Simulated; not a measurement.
Computed with DFT PBE, scalar-relativistic, plane waves, PAW. All cells share a 420 eV cutoff and Γ-centred k meshes spaced about 0.3 Å⁻¹ or finer (0.25 for metals, 2π included). Collinear spin where magnetic atoms keep a moment.

All energies are static (0 K, no zero-point motion).

Compare these two cells of CoBr4, each relaxed at this level.

A. (ferromagnetic moments up to 2.7 μB)

```yaml
crystal:
  lattice:
    - [6.09622, 0.00000, 0.00000]
    - [0.00000, 6.09622, 0.00000]
    - [0.00000, 0.00000, 6.09622]
  atoms:
    - { symbol: Co, position: [0.00000, 0.00000, 0.00000] }
    - { symbol: Br, position: [0.21606, 0.21606, 0.21606] }
    - { symbol: Br, position: [0.78394, 0.78394, 0.21606] }
    - { symbol: Br, position: [0.21606, 0.78394, 0.78394] }
    - { symbol: Br, position: [0.78394, 0.21606, 0.78394] }
```

B. (no moments)

```yaml
crystal:
  lattice:
    - [4.30767, -5.50602, 0.00000]
    - [4.30767, 5.50602, 0.00000]
    - [0.00000, 0.00000, 3.34333]
  atoms:
    - { symbol: Co, position: [0.50000, 0.50000, 0.50000] }
    - { symbol: Br, position: [0.77654, 0.77654, 0.50000] }
    - { symbol: Br, position: [0.65468, 0.34531, 0.00000] }
    - { symbol: Br, position: [0.34531, 0.65468, 0.00000] }
    - { symbol: Br, position: [0.22346, 0.22346, 0.50000] }
```

Problem. Which is lower in energy, and by how much?

Solution. B is lower, by 21 meV/atom. A has space group P-43m (No. 215), 45.3 Å³/atom and a gap of 0.29 eV on its mesh; B has space group Cmmm (No. 65), 31.7 Å³/atom and no gap. Counting Br atoms around Co (those within 1.25 times the shortest such distance or 1.15 times the sum of covalent radii), A has Co 4 and B has Co 6. Their magnetic states differ too. In A, Co has 4 Br at 2.28 Å; Br has 1 Co at 2.28 Å. In B, around Co lie 6 Br at 2.38–2.39 Å; around Br on a site of symmetry 2mm lies 1 Co at 2.38 Å; Br on a site of symmetry m2m is surrounded by 2 Co at 2.39 Å. Both come from trial cells of a structure search.

The k mesh leaves some 4 meV/atom of noise in the energy of each metallic cell. Weakly bound directions are ill-defined at this level, which has no dispersion term (P-43m, Cmmm), and this can change margins and order among such cells. Kohn–Sham gaps at this level usually fall short of measured ones. No Hubbard U is applied to the open shell of Co. Another magnetic order may lie lower. Trial moments fell under 0.15 μB along the way in Cmmm; another start might hold them. Small gaps are read on the mesh alone, and bands can cross between its points. In such compounds a missing gap is often an artefact of a semilocal functional without U, since the open shell pins the Fermi level. With atoms moved at random, B came back. A had no clear such test and can be a saddle point.

Wall times, where recorded: PBE cell relaxation (3 runs, 5 atoms), 24 s to 9.2 min each on one thread; PBE phonon run, 1.7 min on 3 threads. They ran on Intel Xeon 6975P-C (Granite Rapids). Launch command of the longest: `dft run input.yaml --threads 1 --pin off --max-ram 2560MiB --backend cpu --events-out ev --progress --plain --runs-dir out`. Each time covers all that its run computed. The hosts were shared, so the times are rough. The program was a development build.
